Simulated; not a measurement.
input.yaml (unnamed code)

```yaml
crystal:
  lattice:
    - [-1.6821220761, 1.6821220761, 1.6821220761]
    - [1.6821220761, -1.6821220761, 1.6821220761]
    - [1.6821220761, 1.6821220761, -1.6821220761]
  atoms:
    - { symbol: As, position: [0.0, 0.0, 0.0] }
hamiltonian:
  xc: hse06
  pseudopotentials:
    kind: paw
    paw:
      As: "pseudopotentials/As.paw"
basis:
  ecutwfc: 420
  fft_grid_basis: typed
kpoints:
  mp_grid: { grid: [7, 7, 7], shift: [0, 0, 0] }
magnetization:
  spin_polarized: false
scf:
  occupations: { method: fermi_dirac, width: 0.1 }
```

and its output:

```
Engine: dft, aarch64-unknown-linux-gnu
Pseudopotentials: kind: paw
Pseudopotential: As, paw, valence charge 15, recommended cutoff 420 eV (normal) 
Functional definition: HSE06
  parameter a = 0.25
  parameter omega = 0.11/bohr
  exchange = pbe_x - a*pbe_x_sr(omega) + a*exact_x_sr(omega)
  correlation = pbe_c
Crystal: 1 atoms, lattice volume = 19.038 Å³
Basis set: ecut = 420 eV, 369 PW (Γ)
Bands: 12, of which v1, the nominal top of the filled ones, is band 8 counted from 1 (7 counted from 0)
Symmetry: 48 space group operations
Space group: Im-3m (ITA 229), of the structure as read, at distance tolerance 2.7e-5 Å
k-points: 20 of 343
Non-local potential: As, projectors of the file, l = 0: 2, l = 1: 2, l = 2: 3, l = 3: 1
PAW form: soft (Blöchl's): semilocal exchange-correlation on the pseudo side does not see the compensation charge
PAW frozen core: As, regenerated for the run's functional, and the local potential with it (the file was generated under x = pbe(κ = 0.804, μ = 0.2195149727645171), c = pbe(β = 0.06672455060314922))
PAW one-centre angular grid: As, 590 points (default); XC on 64 Gauss nodes
Initial density: superposition of atomic densities (neutral atoms: chi_scale 0, normalization atom), corrected by the library's trained network
Initial wavefunctions: pseudopotential atomic-orbital guess
Functional: x = pbe(κ = 0.804, μ = 0.2195149727645171), c = pbe(β = 0.06672455060314922), warm-up for x = pbe(κ = 0.804, μ = 0.2195149727645171) + 0.25 (exact − pbe) at short range (hse, ω = 0.20786987370883472 Å⁻¹), c = pbe(β = 0.06672455060314922); HSE06 as pw.x's `hse` composes it (authors' and Libxc's form: `xc: wpbeh`)
SCF iter   1: F=—  HF=-4855.616696 eV  |F-HF|=—  |Δ(HF+E_count)|=         —  Δρ=1.19e-3  dr2=1.04e-4  ethr=1.77e-3  ⟨swp⟩=7.5  Hψ=1021  notcnv=0
SCF iter   2: F=—  HF=-4855.616820 eV  |F-HF|=—  |Δ(HF+E_count)|=   1.24e-4  Δρ=5.88e-4  dr2=2.45e-5  ethr=6.95e-7  ⟨swp⟩=4.0  Hψ=618  notcnv=0  defer=1
iter 3 solved again at ethr=3.05e-9 eV; its pass at ethr=1.63e-7 eV (dr2=4.58e-7 eV) is discarded
SCF iter   3: F=—  HF=-4855.616866 eV  |F-HF|=—  |Δ(HF+E_count)|=   4.61e-5  Δρ=1.09e-4  dr2=4.79e-7  ethr=3.05e-9  ⟨swp⟩=4.0  Hψ=984  notcnv=0  defer=1
SCF iter   4: F=—  HF=-4855.616868 eV  |F-HF|=—  |Δ(HF+E_count)|=   1.97e-6  Δρ=3.14e-5  dr2=4.41e-8  ethr=3.05e-9  ⟨swp⟩=3.0  Hψ=557  notcnv=0  defer=1
SCF iter   5: F=-4855.616868 eV  HF=-4855.616868 eV  |F-HF|=5.89e-10  |Δ(HF+E_count)|=   2.10e-7  Δρ=1.94e-6  dr2=2.10e-10  ethr=2.94e-10  ⟨swp⟩=3.0  Hψ=457  notcnv=0  defer=1
SCF 1 converged in 5 iterations: F = -4855.616868 eV  dr2 = 2.10e-10
Initial density: handed on by an earlier stage of this run
Initial wavefunctions: those handed on with the density
Functional: x = pbe(κ = 0.804, μ = 0.2195149727645171) + 0.25 (exact − pbe) at short range (hse, ω = 0.20786987370883472 Å⁻¹), c = pbe(β = 0.06672455060314922); HSE06 as pw.x's `hse` composes it (authors' and Libxc's form: `xc: wpbeh`)
Exchange kernel: α = 0.2500, screened, ω = 0.2079 Å⁻¹, Wigner–Seitz truncation, v(0) = 1045.1428 eV·Å³, q-mesh 7×7×7, nearest image of the exchange supercell L = 20.39 Å, pair-density grid 12×12×12, without the augmentation charges, whose exchange is taken in its separable form by FFT convolution over the k-point mesh (sized by the pseudopotential files, 16×16×16 at the most), smooth part of the exact exchange by density-matrix convolution
Frozen-core exchange: fock
iter 1 solved again at ethr=1.82e-5 eV; its pass at ethr=1.00e-1 eV (dr2=2.73e-3 eV) is discarded
SCF iter   1: F=—  HF=-4856.576984 eV  |F-HF|=—  |Δ(HF+E_count)|=         —  Δρ=7.02e-3  dr2=3.72e-3  ethr=1.82e-5  ⟨swp⟩=4.2  Hψ=1331  notcnv=0
SCF iter   2: F=—  HF=-4856.570462 eV  |F-HF|=—  |Δ(HF+E_count)|=   6.52e-3  Δρ=2.93e-3  dr2=1.14e-3  ethr=1.82e-5  ⟨swp⟩=3.0  Hψ=578  notcnv=0
SCF iter   3: F=—  HF=-4856.570176 eV  |F-HF|=—  |Δ(HF+E_count)|=   2.87e-4  Δρ=9.63e-4  dr2=2.85e-4  ethr=5.37e-6  ⟨swp⟩=2.0  Hψ=395  notcnv=0
SCF iter   4: F=—  HF=-4856.572736 eV  |F-HF|=—  |Δ(HF+E_count)|=   2.56e-3  Δρ=6.94e-4  dr2=4.97e-5  ethr=4.97e-7  ⟨swp⟩=4.0  Hψ=664  notcnv=0
SCF iter   5: F=-4856.572698 eV  HF=-4856.572698 eV  |F-HF|=2.53e-8  |Δ(HF+E_count)|=   3.80e-5  Δρ=2.93e-5  dr2=2.23e-6  ethr=3.15e-7  ⟨swp⟩=3.0  Hψ=509  notcnv=0
SCF 2 stopped early in 5 iterations: F = -4856.572698 eV  dr2 = 2.23e-6
hybrid outer 1: dexx = +2.900e-3 eV, tail = 3.80e-5 eV
Exchange kernel: α = 0.2500, screened, ω = 0.2079 Å⁻¹, Wigner–Seitz truncation, v(0) = 1045.1428 eV·Å³, q-mesh 7×7×7, nearest image of the exchange supercell L = 20.39 Å, pair-density grid 12×12×12, without the augmentation charges, whose exchange is taken in its separable form by FFT convolution over the k-point mesh (sized by the pseudopotential files, 16×16×16 at the most), smooth part of the exact exchange by density-matrix convolution
Frozen-core exchange: fock
SCF iter   1: F=—  HF=-4856.572897 eV  |F-HF|=—  |Δ(HF+E_count)|=         —  Δρ=1.08e-4  dr2=1.26e-6  ethr=1.27e-6  ⟨swp⟩=3.6  Hψ=554  notcnv=0
iter 2 solved again at ethr=8.18e-11 eV; its pass at ethr=6.46e-9 eV (dr2=1.23e-8 eV) is discarded
SCF iter   2: F=—  HF=-4856.572898 eV  |F-HF|=—  |Δ(HF+E_count)|=   2.59e-7  Δρ=1.55e-5  dr2=1.13e-7  ethr=8.18e-11  ⟨swp⟩=2.3  Hψ=1093  notcnv=0  defer=7
SCF iter   3: F=-4856.572898 eV  HF=-4856.572898 eV  |F-HF|=1.53e-8  |Δ(HF+E_count)|=   6.37e-7  Δρ=1.78e-5  dr2=3.18e-8  ethr=8.18e-11  ⟨swp⟩=4.0  Hψ=683  notcnv=0  defer=1
SCF 3 converged in 3 iterations: F = -4856.572898 eV  dr2 = 3.18e-8
hybrid outer 2: dexx = +8.089e-7 eV, tail = 1.14e-7 eV, Δε = 4.31e-3 eV (about 3.77e-4 eV left of the loop's levels)
hybrid SCF converged: 2 outer / 8 inner (+5 warm-up), last move |dexx| = 8.09e-7 eV, tail = 1.14e-7 eV
Stability not checked: this state was not tested for a lower state beside it, because the functional holds exact exchange (a hybrid, or Hartree-Fock), whose exchange loop this test does not read (fock_operator; see scf.lower_state_search)
Free energy (F): -4856.572898 eV
Frozen-core exchange: fock
Harris-Foulkes:  -4856.572898 eV  (|F-HF|=1.53e-8)
Internal energy: -4856.538784 eV  (E = F + TS)
E sigma→0 (E₀):  -4856.555841 eV
Entropy (-TS):   -0.034114 eV (-34.114 meV/atom)
Fermi energy:    12.533531 eV
--- Per-component energies (eV) ---
  E_band       = -249.030122
  E_kinetic    = 100.795937
  E_local      = -1449.504572  (includes V_loc(G=0)·N_el)
  E_nonlocal   = -671.728574
  E_hartree    = 829.603269
  E_xc         = -63.984132
  E_vxc        = -63.593289  (∫ρ·V_xc dr)
  E_exx        = -60.726093  (= α·E_x^exact, valence–valence)
  E_paw        = -1787.860665  (= ΣΔE_a)
  E_vpaw       = 297.242681  (= ΣTr[D̂ρ^β])
  E_aug_tail   = 0.000010  (compensation charges beyond the density's cutoff)
  E_ewald      = -1752.373721
  E_core_change = -0.760244  (= ΣΔE_core)
  E_smearing   = -0.034114  (= −TS)
  E_closure    = -0.000000  (closes the sum)
  Σ components = -4856.572898   (vs F -4856.572898, Δ=0.00e0)
--- Band table (eV; the first three rows and the last of 20) ---
  k-point 0: bands = ["-27.6860", "-27.6860", "-27.6860", "-27.6501", "-27.6501", "-4.4513", "19.1401", "19.1401", "19.1401", "26.5864"]
  k-point 1: bands = ["-27.6879", "-27.6826", "-27.6756", "-27.6523", "-27.6507", "-3.8911", "15.9202", "17.8156", "18.8031", "24.5528"]
  k-point 2: bands = ["-27.6923", "-27.6772", "-27.6550", "-27.6522", "-27.6520", "-2.2416", "10.5707", "15.9109", "18.0475", "22.1227"]
  k-point 19: bands = ["-27.6839", "-27.6822", "-27.6389", "-27.6389", "-27.6383", "4.2055", "9.6934", "10.0733", "10.0733", "16.6857"]
  guard bands above this table: 2 of the run's 12 bands. The solve was not asked for them (output.publish_guard_bands: true or output.eigenvalues: true publishes all)
```

Command:

```sh
dft run input.yaml --threads 4 --pin off --max-ram 8192MiB --backend cpu --events-out ev --progress --plain --runs-dir out
```

On 4 threads of Arm Neoverse V2 (shared host) this took about 2.7 s of wall time and 8 s of CPU time, with 0.77 GiB at the peak.
